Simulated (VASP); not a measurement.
# ZrO2 (Fm-3m) in VASP: a series of runs

The runs below take ZrO2 through single point, with PBE, PBEsol, LDA, HSE06.

All numbers are computed with VASP 6.6.1; they aren't measurements. Logs are shortened: lines on timing, memory, paths and dates and some standing lists are left out, and cuts for length are marked.

**1. Starting point**

The structure is cubic, space group Fm-3m (No. 225). The conventional cell has a = 5.100 Å, b = 5.100 Å, c = 5.100 Å, α = 90.00°, β = 90.00°, γ = 90.00°. Around Zr (site symmetry m-3m) lie 8 O at 2.21 Å. O (site symmetry -43m) is surrounded by 4 Zr at 2.21 Å.

The cell was built by a generator and needn't be a form met in nature.

**2. Single point, PBE**

INCAR reads:

```
PREC = Accurate ; ENCUT = 700
EDIFF = 1E-6 ; ISMEAR = 0
SIGMA = 0.05 ; LREAL = F
LASPH = T ; NELM = 80
ALGO = Fast ; ISIF = 2
LWAVE = F ; LCHARG = F
GGA = PE ; NBANDS = 19
```

KPOINTS reads:

```
Automatic mesh
0
Gamma
  6 6 6
```

POSCAR reads:

```
ZrO2
1.0
    0.0000000000      2.5500000000      2.5500000000
    2.5500000000      0.0000000000      2.5500000000
    2.5500000000      2.5500000000      0.0000000000
Zr O
1 2
Direct
    0.0000000000      0.0000000000      0.0000000000
    0.2500000000      0.2500000000      0.2500000000
    0.7500000000      0.7500000000      0.7500000000
```

Potentials or basis: VASP PAW PBE potentials, release 64 (Zr_sv, O).

The run is started by

```sh
$ cat potpaw_PBE.64/Zr_sv/POTCAR potpaw_PBE.64/O/POTCAR > POTCAR
$ mpirun -np 1 vasp_std > vasp.out
```

OUTCAR:

```text
PREC = Accurate
   ENCUT = 700
   EDIFF = 1E-6
   ISMEAR = 0
   LREAL = F
   LASPH = T
   NELM = 80
   ISIF = 2
   GGA = PE

 ion  position               nearest neighbor table
   1  0.000  0.000  0.000-   3 2.21   3 2.21   3 2.21   2 2.21   3 2.21   2 2.21   2 2.21   2 2.21

   2  0.250  0.250  0.250-   1 2.21   1 2.21   1 2.21   1 2.21
   3  0.750  0.750  0.750-   1 2.21   1 2.21   1 2.21   1 2.21

  LATTYP: Found a face centered cubic cell.
 ALAT       =     5.1000000000

  Lattice vectors:

 A1 = (   0.0000000000,   2.5500000000,   2.5500000000)
 A2 = (   2.5500000000,   0.0000000000,   2.5500000000)
 A3 = (   2.5500000000,   2.5500000000,   0.0000000000)

Analysis of symmetry for initial positions (statically):
=====================================================================
 Subroutine PRICEL returns:
 Original cell was already a primitive cell.

 Routine SETGRP: Setting up the symmetry group for a
 face centered cubic supercell.

 Subroutine GETGRP returns: Found 48 space group operations
 (whereof 48 operations were pure point group operations)
 out of a pool of 48 trial point group operations.

The static configuration has the point symmetry O_h .

Analysis of symmetry for dynamics (positions and initial velocities):
=====================================================================
 Subroutine PRICEL returns:
 Original cell was already a primitive cell.

 Routine SETGRP: Setting up the symmetry group for a
 face centered cubic supercell.

 Subroutine GETGRP returns: Found 48 space group operations
 (whereof 48 operations were pure point group operations)
 out of a pool of 48 trial point group operations.

The dynamic configuration has the point symmetry O_h .

 Subroutine INISYM returns: Found 48 space group operations
 (whereof 48 operations are pure point group operations),
 and found     1 'primitive' translations

----------------------------------------------------------------------------------------

                                     Primitive cell

  volume of cell :      33.1627

  direct lattice vectors                    reciprocal lattice vectors
     0.000000000  2.550000000  2.550000000    -0.196078431  0.196078431  0.196078431
     2.550000000  0.000000000  2.550000000     0.196078431 -0.196078431  0.196078431
[... 76 lines left out ...]
   ENCUT  =  700.0 eV  51.45 Ry    7.17 a.u.   7.78  7.78  7.78*2*pi/ulx,y,z
   NELM   =     80;   NELMIN=  2; NELMDL= -5     # of ELM steps
   EDIFF  = 0.1E-05   stopping-criterion for ELM
   LREAL  =      F    real-space projection
   EDIFFG = 0.1E-04   stopping-criterion for IOM
   NSW    =      0    number of steps for IOM
   IBRION =     -1    ionic relax: 0-MD 1-quasi-New 2-CG
   NFREE  =      0    steps in history (QN), initial steepest desc. (CG)
   ISIF   =      2    stress and relaxation
   ISYM   =      2    0-nonsym 1-usesym 2-fastsym
   POTIM  = 0.5000    time-step for ionic-motion
   TEBEG  =    0.0;   TEEND  =   0.0 temperature during run
   PSTRESS=    0.0 pullay stress
   NELECT =      24.0000    total number of electrons
   NUPDOWN=      -1.0000    fix difference up-down
   EMIN   =  10.00;   EMAX   =-10.00  energy-range for DOS
   EFERMI =   0.00;   METHOD = LEGACY
   ISMEAR =     0;   SIGMA  =   0.05  broadening in eV -4-tet -1-fermi 0-gaus
   EFERMI_NEDOS =   21; number of points for ismear=-14 and -15
   IALGO  =     68    algorithm
   IMIX   =      4    mixing-type and parameters
     AMIX     =   0.40;   BMIX     =  1.00
     AMIX_MAG =   1.60;   BMIX_MAG =  1.00
  volume/ion in A,a.u.               =      11.05        74.60
  Fermi-wavevector in a.u.,A,eV,Ry     =   1.469812  2.777542 29.393302  2.160347
  Thomas-Fermi vector in A             =   2.585144
   LORBIT       =      0    0 simple, 1 ext, 2 COOP (PROOUT), +10 PAW based schemes
   GGA     = PE    functional components
   LHFCALC =     F    Hartree Fock is set to
   AEXX    =    0.0000 exact exchange contribution
   IVDW    =     0    specifies the selected vdW correction
   LEPSILON=     F    determine dielectric tensor
   LRPA    =     F    only Hartree local field effects (RPA)
 non-spin polarized calculation
 RMM-DIIS sequential band-by-band and
 Gauss-broadening in eV      SIGMA  =   0.05
  energy-cutoff  :      700.00
  volume of cell :       33.16
 maximum number of plane-waves:      1411
   NGX = 15   NGY = 15   NGZ = 15

 number of electron      23.9999997 magnetization

 Free energy of the ion-electron system (eV)
  ---------------------------------------------------
  ext. energy  EPLUGINS =         0.00000000
  ---------------------------------------------------
  free energy    TOTEN  =       -28.57773542 eV

  energy without entropy =      -28.57773542  energy(sigma->0) =      -28.57773542

 E-fermi :   7.4512     XC(G=0): -11.7504

 val. band max:        7.1525453732   @ k =   0.5000   0.5000   0.0000
 cond. band min:      10.4920540721   @ k =   0.0000   0.0000   0.0000
 fundamental gap:      3.3395086988
 Fermi energy:         7.4512302748

 k-point     1 :       0.0000    0.0000    0.0000
  band No.  band energies     occupation
      1     -40.9626      2.00000
      2     -18.7820      2.00000
      3     -18.7820      2.00000
      4     -18.7820      2.00000
      5     -11.0121      2.00000
      6      -8.4769      2.00000
[... 329 lines left out ...]
      6      -9.1048      2.00000
[... 11 lines left out ...]
     18      19.7059      0.00000
     19      21.9172      0.00000

------------------------ aborting loop because EDIFF is reached ----------------------------------------

  FORCE on cell =-STRESS in cart. coord.  units (eV):
  Direction    XX          YY          ZZ          XY          YZ          ZX
  --------------------------------------------------------------------------------------
  -------------------------------------------------------------------------------------
  Total        0.4809685      0.4809685      0.4809685      0.0000000      0.0000000     -0.0000000
  in kB       23.2368183     23.2368183     23.2368183      0.0000000      0.0000000     -0.0000000
  external PRESSURE =      23.2368183 kB  Pullay stress =       0.0000000 kB

 VOLUME and BASIS-vectors are now :
 -----------------------------------------------------------------------------
  energy-cutoff  :      700.00
  volume of cell :       33.16
      direct lattice vectors                 reciprocal lattice vectors
     0.000000000  2.550000000  2.550000000    -0.196078431  0.196078431  0.196078431
     2.550000000  0.000000000  2.550000000     0.196078431 -0.196078431  0.196078431
     2.550000000  2.550000000  0.000000000     0.196078431  0.196078431 -0.196078431

 POSITION                                       TOTAL-FORCE (eV/Angst)
 -----------------------------------------------------------------------------------
      0.00000      0.00000      0.00000        -0.000000     -0.000000     -0.000000
      1.27500      1.27500      1.27500         0.000000      0.000000      0.000000
      3.82500      3.82500      3.82500        -0.000000     -0.000000      0.000000
 -----------------------------------------------------------------------------------
    total drift:                                0.000000     -0.000000      0.000000

  FREE ENERGIE OF THE ION-ELECTRON SYSTEM (eV)
  ---------------------------------------------------
  free  energy   TOTEN  =       -28.5777354164 eV

  energy  without entropy=      -28.5777354164  energy(sigma->0) =      -28.57773542
```

OSZICAR:

```text
N       E                     dE             d eps       ncg     rms          rms(c)
DAV:   1     0.214926999284E+03    0.21493E+03   -0.17029E+04   608   0.164E+03
DAV:   2    -0.227584646603E+02   -0.23769E+03   -0.23025E+03   697   0.381E+02
DAV:   3    -0.344454414022E+02   -0.11687E+02   -0.11610E+02   820   0.805E+01
[... 11 lines left out ...]
RMM:  15    -0.285777236619E+02   -0.21698E-04   -0.17948E-04   914   0.772E-02    0.188E-02
RMM:  16    -0.285777315422E+02   -0.78803E-05   -0.55298E-05   882   0.480E-02    0.627E-03
RMM:  17    -0.285777335301E+02   -0.19879E-05   -0.25344E-05   813   0.245E-02    0.375E-03
RMM:  18    -0.285777349043E+02   -0.13742E-05   -0.89294E-06   637   0.138E-02    0.147E-03
RMM:  19    -0.285777354164E+02   -0.51214E-06   -0.42064E-06   509   0.793E-03
   1 F= -.28577735E+02 E0= -.28577735E+02  d E =-.124519E-18
```

stdout:

```text
POSCAR found type information on POSCAR ZrO
 POSCAR found :  2 types and       3 ions
 scaLAPACK will be used
 LDA part: xc-table for (Slater+PW92), standard interpolation
 POSCAR, INCAR and KPOINTS ok, starting setup
 FFT: planning ... GRIDC
 FFT: planning ... GRID_SOFT
 FFT: planning ... GRID
 WAVECAR not read
 entering main loop
```

Wall time 14 s (1 thread of Intel Xeon Platinum 8488C (Sapphire Rapids), shared host); peak memory 0.17 GiB.

Results:

| Property | Result |
| --- | --- |
| Free energy | -28.5777 eV |
| Pressure | 2.3 GPa |
| Band gap on the k mesh | 3.34 eV, indirect (least direct gap 3.78 eV) |

A k mesh can miss the band edges.

**3. Single point, PBEsol**

Changes to INCAR since step 2:

```diff
@@ -6,2 +6,2 @@
 LWAVE = F ; LCHARG = F
-GGA = PE ; NBANDS = 19
+GGA = PS ; NBANDS = 19
```

KPOINTS is that of step 2.

POSCAR is that of step 2.

Potentials or basis: VASP PAW PBE potentials, release 64 (Zr_sv, O).

The run is started by

```sh
$ cat potpaw_PBE.64/Zr_sv/POTCAR potpaw_PBE.64/O/POTCAR > POTCAR
$ mpirun -np 1 vasp_std > vasp.out
```

Run time: 14 s. Hardware: 1 thread of Intel Xeon Platinum 8488C (Sapphire Rapids), shared host; peak memory 0.18 GiB.

It converged, with:

```yaml
Free_energy: -29.9268 eV
Pressure: -4.9 GPa
Band_gap_on_the_k_mesh: 3.27 eV, indirect (least direct gap 3.69 eV)
```

Levels at points of the mesh, in eV from the valence-band top:
| k point | band 8 | band 9 | band 10 | band 11 | band 12 | band 13 | band 14 | band 15 | band 16 | band 17 |
| --- | --- | --- | --- | --- | --- | --- | --- | --- | --- | --- |
| (0.00, 0.00, 0.00) | -5.25 | -5.25 | -0.54 | -0.54 | -0.54 | 3.27 | 3.27 | 6.33 | 9.33 | 9.33 |
| (0.50, 0.00, 0.00) | -4.24 | -2.56 | -2.50 | -1.66 | -1.66 | 3.92 | 3.92 | 6.04 | 8.42 | 8.42 |
| (0.50, 0.50, 0.00) | -3.17 | -3.17 | -1.51 | -1.51 | 0.00 | 3.69 | 4.67 | 5.78 | 7.24 | 7.24 |

Caveat: the PAW data sets were made with another functional, which shifts forces and pressure a little. PBEsol gaps usually lie below the measured ones, often by a third to a half.

(Part 1 of 2 ends here.)
